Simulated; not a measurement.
input.yaml:

```yaml
crystal:
  lattice:
    - [4.326482777, 0.0, 0.0]
    - [-2.1632413885, 3.746843994, 0.0]
    - [0.0, 0.0, 7.9101169699]
  atoms:
    - { symbol: Gd, position: [1.0, 0.0, 0.0], spin: 7.89 }
    - { symbol: Bi, position: [0.6666666667, 0.3333333333, 0.25] }
    - { symbol: Gd, position: [1.0, 0.0, 0.5], spin: -7.89 }
    - { symbol: Bi, position: [0.6666666667, 0.3333333333, 0.75] }
basis:
  ecutwfc: 420
  ecutrho_ratio: 4
kpoints:
  mp_grid: { grid: [8, 8, 4] }
hamiltonian:
  xc: pbe
  hubbard:
    sites:
      - { species: Gd, l: f, u_eff: 6.0, starting_ns: start.occupation_matrices }
    ns_hold: { iters: 6 }
scf:
  occupations: { method: gaussian, width: 0.05 }
  lower_state_search: "off"
output:
  forces: true
  stress: true
  eigenvalues: true
  populations: true
magnetization:
  spin_polarized: true
relax:
  f_tol: 0.01
  max_steps: 40
  cell: { stress_tol: 0.1, fix: [volume] }
```

Launched as:
```sh
dft run input.yaml --threads 2 --pin off --max-ram 2662MiB --backend cpu --events-out ev --progress --plain --runs-dir out
```

The file start.occupation_matrices holds the open shells' occupation matrices from the run at the neighbouring geometry.

This is a trial structure: such lanthanide and actinide compounds mostly take the rock-salt structure.

Question: What will the run give?

Answer: Energy lowered by 0.0 meV/atom, pressure 3.0 GPa, gap on the mesh zero (metallic), site spin moments Gd 7.17, -7.17 μB (PBE+U, scalar-relativistic).

Output, machine lines left out:

```
Gd: projections on atomic orbitals take those of the free atom [Kr 4d10] 4f7 5s2 5p6 5d1 6s2, of charge +0.00 (hamiltonian.pseudopotentials.projection_atoms); the dataset's partial waves leave at most 2.5e-4 of an orbital's norm unspanned inside its sphere
Bi: projections on atomic orbitals take those of the free atom [Xe 4f14] 5d10 6s2 6p3, of charge +0.00 (hamiltonian.pseudopotentials.projection_atoms); the dataset's partial waves leave at most 4.7e-5 of an orbital's norm unspanned inside its sphere
hamiltonian.hubbard.sites[].starting_ns: atoms 0, 2 take their starting occupation matrices from start.occupation_matrices, whose run converged
Pseudopotentials: kind: paw
Pseudopotential: Gd, paw, valence charge 18, recommended cutoff 420 eV (normal), Gd.paw
Pseudopotential: Bi, paw, valence charge 15, recommended cutoff 420 eV (normal), Bi.paw
Crystal: 4 atoms, lattice volume = 128.228 Å³
Basis set: ecut = 420 eV, 2529 PW (Γ), exchange–correlation on 60×60×108 points (8 copies of the dense FFT grid, shifted against one another)
Bands: 50, of which v1, the nominal top of the filled ones, is band 33 counted from 1 (32 counted from 0)
Symmetry: 12 space group operations
Space group: P-6m2 (ITA 187), of the structure as read, at distance tolerance 5.0e-5 Å
Magnetic group: BNS 187.214 (UNI 1444), of the structure as read, at distance tolerance 5.0e-5 Å
k-points: 30 of 256 (time reversal used)
Initial density: superposition of atomic densities (chi_scale 0.1, normalization cell, long waves kept (reshape's long-wave potential 0.00 eV rms))
Starting moments: Σ|m| = 15.78 μB on 2 of 4 sites
Starting magnetic order: antiferromagnet; a translation exchanges its spin sublattices: spin-degenerate at every k-point
Initial wavefunctions: pseudopotential atomic-orbital guess
Functional: x = pbe(κ = 0.804, μ = 0.21951), c = pbe(β = 0.06672)
```

```
SCF iter   1: F=—  HF=-43454.806327 eV  |F-HF|=—  |Δ(HF+E_count)|=         —  Δρ=1.76e-1 (↑1.76e-1 ↓1.76e-1)  dr2=2.97e0  dr2_m=3.57e1  M=0.000 μB ∫|m|=16.268 μB  β_m=1.00  ethr=3.10e-3  ⟨swp⟩=5.9  Hψ=5369  notcnv=0  defer=10
SCF iter   2: F=—  HF=-43448.122371 eV  |F-HF|=—  |Δ(HF+E_count)|=    6.68e0  Δρ=2.03e-2 (↑2.03e-2 ↓2.03e-2)  dr2=1.37e0  dr2_m=1.94e-1  M=0.000 μB ∫|m|=15.496 μB  β_m=0.30  ethr=3.10e-3  ⟨swp⟩=2.2  Hψ=3005  notcnv=0  defer=241
SCF iter   3: F=—  HF=-43454.812310 eV  |F-HF|=—  |Δ(HF+E_count)|=    6.69e0  Δρ=1.21e-2 (↑1.21e-2 ↓1.21e-2)  dr2=1.04e-1  dr2_m=1.55e-1  M=0.000 μB ∫|m|=15.259 μB  β_m=0.30  ethr=2.08e-3  ⟨swp⟩=2.4  Hψ=2791  notcnv=0  defer=244
SCF iter   4: F=—  HF=-43457.563688 eV  |F-HF|=—  |Δ(HF+E_count)|=    2.75e0  Δρ=8.27e-3 (↑8.27e-3 ↓8.27e-3)  dr2=3.70e-2  dr2_m=7.37e-2  M=0.000 μB ∫|m|=15.161 μB  β_m=0.30  ethr=1.58e-4  ⟨swp⟩=4.1  Hψ=3468  notcnv=0  defer=280
SCF iter   5: F=—  HF=-43458.800393 eV  |F-HF|=—  |Δ(HF+E_count)|=    1.24e0  Δρ=4.99e-3 (↑4.99e-3 ↓4.99e-3)  dr2=7.21e-3  dr2_m=2.80e-2  M=0.000 μB ∫|m|=15.101 μB  β_m=0.30  ethr=5.60e-5  ⟨swp⟩=4.2  Hψ=3166  notcnv=0  defer=313
SCF iter   6: F=—  HF=-43459.399517 eV  |F-HF|=—  |Δ(HF+E_count)|=   5.99e-1  Δρ=3.56e-3 (↑3.56e-3 ↓3.56e-3)  dr2=1.79e-3  dr2_m=1.42e-2  M=0.000 μB ∫|m|=15.059 μB  β_m=0.30  ethr=1.09e-5  ⟨swp⟩=3.1  Hψ=2583  notcnv=0  defer=316
SCF iter   7: F=—  HF=-43459.696893 eV  |F-HF|=—  |Δ(HF+E_count)|=   2.97e-1  Δρ=2.38e-3 (↑2.38e-3 ↓2.38e-3)  dr2=7.86e-4  dr2_m=6.34e-3  M=0.000 μB ∫|m|=15.018 μB  β_m=0.30  ethr=2.71e-6  ⟨swp⟩=3.0  Hψ=2811  notcnv=0  defer=314
Mixer restart at iter 7: flushing history
SCF iter   8: F=—  HF=-43459.845500 eV  |F-HF|=—  |Δ(HF+E_count)|=         —  Δρ=1.57e-3 (↑1.57e-3 ↓1.57e-3)  dr2=8.58e-4  dr2_m=2.61e-3  M=0.000 μB ∫|m|=14.984 μB  β_m=0.30  ethr=1.19e-6  ⟨swp⟩=4.1  Hψ=2609  notcnv=0  defer=315
Mixer restart at iter 8: flushing history
...
SCF 1 converged in 14 iterations: F = -43459.994647 eV  dr2 = 5.24e-9
SCF 2 converged in 7 iterations: F = -43459.994783 eV  dr2 = 5.77e-11
...
Mixer restart at iter 7: flushing history
SCF iter   8: F=—  HF=-43459.994786 eV  |F-HF|=—  |Δ(HF+E_count)|=         —  Δρ=6.03e-9 (↑6.03e-9 ↓6.03e-9)  dr2=1.19e-13  dr2_m=1.87e-14  M=0.000 μB ∫|m|=14.851 μB  β_m=0.86  ethr=1.00e-12  ⟨swp⟩=1.0  Hψ=1500  notcnv=0
SCF iter   9: F=-43459.994786 eV  HF=-43459.994786 eV  |F-HF|=8.00e-11  |Δ(HF+E_count)|=   3.31e-9  Δρ=1.70e-8 (↑1.70e-8 ↓1.70e-8)  dr2=3.76e-13  dr2_m=1.85e-13  M=0.000 μB ∫|m|=14.851 μB  ethr=1.00e-12  ⟨swp⟩=2.8  Hψ=2483  notcnv=0
SCF 3 converged in 9 iterations: F = -43459.994786 eV  dr2 = 3.76e-13
```

```
SCF converged after 9 iterations
Magnetization: 0.0000 μB (33.0000 up, 33.0000 down)
Absolute magnetization: 14.8524 μB (∫|ρ↑−ρ↓|, with the PAW one-centre terms)
Per-site moments (μB) at R_I (Å): [(7.16853, 1.31454), (0.00000, 1.31454), (-7.16853, 1.31454), (0.00000, 1.31454)]
Free energy (F): -43459.994786 eV
E sigma→0 (E₀):  -43459.994132 eV
Entropy (-TS):   -0.001307 eV (-0.327 meV/atom)
Fermi energy:    11.722904 eV
--- Specified on-site occupations, and those of the state reported ---
  electrons in the specified blocks: 14.0346 specified, 14.0352 found
  site 2 (l=f) ↑: largest change of an orbital's occupation 0.0001; electrons 0.0196 specified, 0.0200 found; spectral distance 0.0002
  site 0 (l=f) ↓: largest change of an orbital's occupation 0.0001; electrons 0.0196 specified, 0.0200 found; spectral distance 0.0002
  site 2 (l=f) ↓: largest change of an orbital's occupation 0.0000; electrons 6.9977 specified, 6.9976 found; spectral distance 0.0000
  site 0 (l=f) ↑: largest change of an orbital's occupation 0.0000; electrons 6.9977 specified, 6.9976 found; spectral distance 0.0000
--- Forces (eV/Å), atoms counted from 1 ---
  atom   1  Gd     0.00000000     0.00000000     0.00000000
  atom   2  Bi     0.00000000     0.00000000     0.00000000
  atom   3  Gd     0.00000000     0.00000000     0.00000000
  atom   4  Bi     0.00000000     0.00000000     0.00000000
--- Stress (GPa, compression-positive) ---
        3.049399       0.000000       0.000000
        0.000000       3.049399       0.000000
        0.000000       0.000000       2.912553
  P = ⅓ Tr σ = 3.0038 GPa (30.038 kbar)
--- Band table (eV; the first three rows and the last of 60) ---
  k-point 0 ↑: bands = ["-34.0385", "-30.8866", "-11.4356", "-11.4356", "-11.3536", "-10.1463", "-10.1463", "-10.1070", "-10.0985", "-10.0985", "-10.0577", "-10.0550", "-10.0550", "-10.0309", "-10.0309", "-9.0296", "-9.0021", "-9.0021", "0.6188", "1.7629", "3.2082", "3.2383", "3.2542", "3.2542", "3.2830", "3.2830", "3.2902", "7.2931", "10.8018", "10.8018", "11.4947", "11.5963", "11.5963", "12.5913", "13.1878", "13.1878", "13.6644", "14.3078", "14.3078", "14.5286", "14.5346", "14.5346", "14.5615", "14.6742", "14.8529", "14.8529", "15.7054", "15.7054", "15.9357", "16.3776"]
  k-point 1 ↑: bands = ["-34.0385", "-30.8866", "-11.4355", "-11.4355", "-11.3519", "-10.1465", "-10.1465", "-10.0999", "-10.0948", "-10.0948", "-10.0649", "-10.0620", "-10.0620", "-10.0274", "-10.0274", "-9.0329", "-9.0019", "-9.0019", "0.7560", "1.5528", "3.2121", "3.2383", "3.2541", "3.2541", "3.2830", "3.2830", "3.2840", "7.7777", "10.5666", "10.8987", "10.8987", "11.4974", "11.4974", "12.7087", "13.2133", "13.2133", "14.1114", "14.1135", "14.1135", "14.5271", "14.5279", "14.5279", "14.5615", "14.6547", "14.6547", "14.8799", "15.1103", "15.9918", "15.9918", "16.3647"]
  k-point 2 ↑: bands = ["-34.0385", "-30.8866", "-11.4355", "-11.4355", "-11.3502", "-10.1466", "-10.1466", "-10.0894", "-10.0894", "-10.0853", "-10.0797", "-10.0701", "-10.0701", "-10.0249", "-10.0249", "-9.0362", "-9.0018", "-9.0018", "1.1135", "1.1272", "3.2158", "3.2383", "3.2541", "3.2541", "3.2783", "3.2830", "3.2830", "8.8950", "9.1348", "11.0709", "11.0709", "11.3128", "11.3128", "13.1752", "13.4322", "13.4322", "13.6522", "13.6522", "13.9476", "14.2657", "14.5352", "14.5352", "14.5615", "14.6066", "14.6066", "14.7224", "15.4408", "15.8797", "16.5874", "16.5874"]
  k-point 29 ↓: bands = ["-34.0348", "-30.8814", "-11.5033", "-11.4766", "-11.3756", "-10.1776", "-10.1617", "-10.0873", "-10.0759", "-10.0676", "-10.0646", "-10.0610", "-10.0451", "-10.0325", "-10.0031", "-9.1718", "-9.0599", "-8.9097", "1.7416", "1.7578", "3.2089", "3.2274", "3.2631", "3.2731", "3.2857", "3.2895", "3.3002", "8.8506", "8.8881", "9.6398", "9.6563", "9.8826", "9.9860", "12.5514", "12.9849", "14.0265", "14.3061", "14.5140", "14.5358", "14.5451", "14.5515", "14.5805", "14.6237", "15.0596", "15.1361", "15.2629", "15.7148", "15.8034", "16.4199", "16.8140"]
--- Relaxed structure (2 steps of the walk, 2 accepted, 1 SCFs on fresh bases) ---
  F+E_penalty+E_count = -43459.99478607 eV   max|allowed force component| = 1.619e-17 eV/Å   (the final SCF, on the basis selected at the relaxed cell)
  cell:  # Å, volume = 128.2282 Å³
    - [4.31923, 0.00000, 0.00000]
    - [-2.15962, 3.74056, 0.00000]
    - [0.00000, 0.0, 7.93670]
  atoms:
    - { symbol: Gd, position: [1.0, 0.00000, 0.00000] }
    - { symbol: Bi, position: [0.66667, 0.33333, 0.25] }
    - { symbol: Gd, position: [1.0, 0.00000, 0.5] }
    - { symbol: Bi, position: [0.66667, 0.33333, 0.75] }
--- Löwdin populations: 4 sites ---
  site symbol       q [e]    m [muB]
     0     Gd     17.5757     7.3518
     1     Bi     15.3765     0.0000
     2     Gd     17.5757    -7.3518
     3     Bi     15.3765     0.0000
```

It ran for 55 s on 2 threads of Arm Neoverse V2, with other jobs on the host, peak memory 0.64 GiB.

Total energies depend on the potentials used, so only differences within one code and one set of settings carry meaning.

For elements this heavy, spin–orbit coupling would shift levels and gaps; it isn't included here. Site moments are of spin, integrated over atomic spheres.
